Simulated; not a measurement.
## EuAs, relaxed from a wurtzite start to space group P6_3/mmc (read at 0.02 Å)

Level of theory: DFT, PBE, scalar-relativistic, collinear spin; plane waves to 420 eV with PAW datasets, 8×8×6 k-mesh, Gaussian smearing of 0.05 eV. The datasets are the program's generated set soft_2.

```
CELL_PARAMETERS angstrom
5.15122 0.00000 0.00000
-2.57561 4.46108 0.00000
0.00000 0.00000 5.95729
ATOMIC_POSITIONS crystal
Eu 0.66667 0.33333 0.06260
Eu 0.33333 0.66667 0.56260
As 0.66667 0.33333 0.56260
As 0.33333 0.66667 0.06260
```

The start was a prototype's sites filled with these elements. The Crystallography Open Database lists the compound in space group P-62m, so this is a trial structure.

Magnetic state: ferromagnetic, site spin moments Eu 6.47; As -0.18 μB.

The cell is relaxed to zero pressure at this level.

Path: Γ–M–K–Γ–A–L–H–A | L–M | H–K, with Γ = (0.000, 0.000, 0.000), M = (0.500, 0.000, 0.000), K = (0.333, 0.333, 0.000), A = (0.000, 0.000, 0.500), L = (0.500, 0.000, 0.500), H = (0.333, 0.333, 0.500) in reciprocal vectors of the calculation's cell.

Task: Is it a metal or an insulator, and if it has a gap, where are the band edges on this path?

Result: A metal: bands cross the Fermi level.

Bands as a text map, energy in eV from the Fermi level (dashes), each leg drawn with the same width, + spin up, o spin down, # both:
```
  5.57 |oo###+++++++########oooo#ooo  ++##ooooooooooo#+   oooo++##+oooo####
  5.14 |oo+################+oooooo  ooo##+++++##########oo++###+++#####oo##
  4.71 |#########ooo################oooo######+++++++##ooo####ooo##++######
  4.29 |ooo###ooo##########ooo#oo#oo####oooooo############oo##ooooo#oo#####
  3.86 |++##o ####++#####oo#++ ooo##oo########oooooooo##oo#########o#ooooo#
  3.43 |   ###+++#oo    o##      o+o##o ##o          # o##  +o   ++  #++++ 
  3.00 | o####ooo        +##o oo####      +###oooooo#     #######ooooo     
  2.57 |###oo +##oooo  o# oo#####+            ++++++        +++####+###o   
  2.14 |+++++oooo#+++oo+ o++++                                 ++oo  +++#oo
  1.71 |++   +++++#oo##oo+   +                                   ++     +##
  1.29 |  +        ++++++  ++ +                                          ++
  0.86 |oo ++ +++++++++++ + ooo+                                 ++      ++
  0.43 |  oo#++ooooooooo++#o   o+                             +++oo     +oo
  0.00 |++++###+++++++++##++++++#+++++++++++++++++++++++++++++###++++++##++
 -0.43 |++##++##############+++++++++++++#############++++#################
 -0.86 |###################################################################
 -1.29 |  +##++++++########+   +#o+#                           #+++     ###
 -1.71 |     ######+             +#####o               ###   o#####   o#+  
 -2.14 |                               +###############   #####    ###+    
 -2.57 |                                                                   
 -3.00 |                                                                   
 -3.43 |                                                                   
 -3.86 |                                                                   
 -4.29 |                                                                   
 -4.71 |                                                                   
 -5.14 |                                                                   
 -5.57 |                                                                   
 -6.00 |                                                                   
        Γ      M      K      Γ      A      L      H      AL       MH      K
```

Without a U the 4f levels of Eu lie too near the Fermi level, so their share of the states there, and what hangs on it, is overstated. Spin–orbit coupling, which matters for such heavy elements, is left out. The run wasn't fully tested for a lower electronic state. Site moments are of spin, integrated over atomic spheres. For an f⁶ shell, the formal count of Eu here, Hund's rules give L = S = 3 and J = 0, a non-magnetic ion. Spin-polarised DFT, with or without U, favours a large spin moment instead, a known failure, so moments and magnetic energies here aren't predictions. The moments were started parallel, and the real magnetic order may be another.

Run time: the run behind this (4 atoms in its input, 2 SCF iterations) took 80 s (wall time) on 2 threads of Arm Neoverse V2, with a peak memory of 1.2 GiB. Launch command: `dft run input.yaml --threads 2 --pin off --max-ram 2662MiB --backend cpu --events-out ev --progress --plain --runs-dir out`. The host was shared with other jobs. The program was a development build.
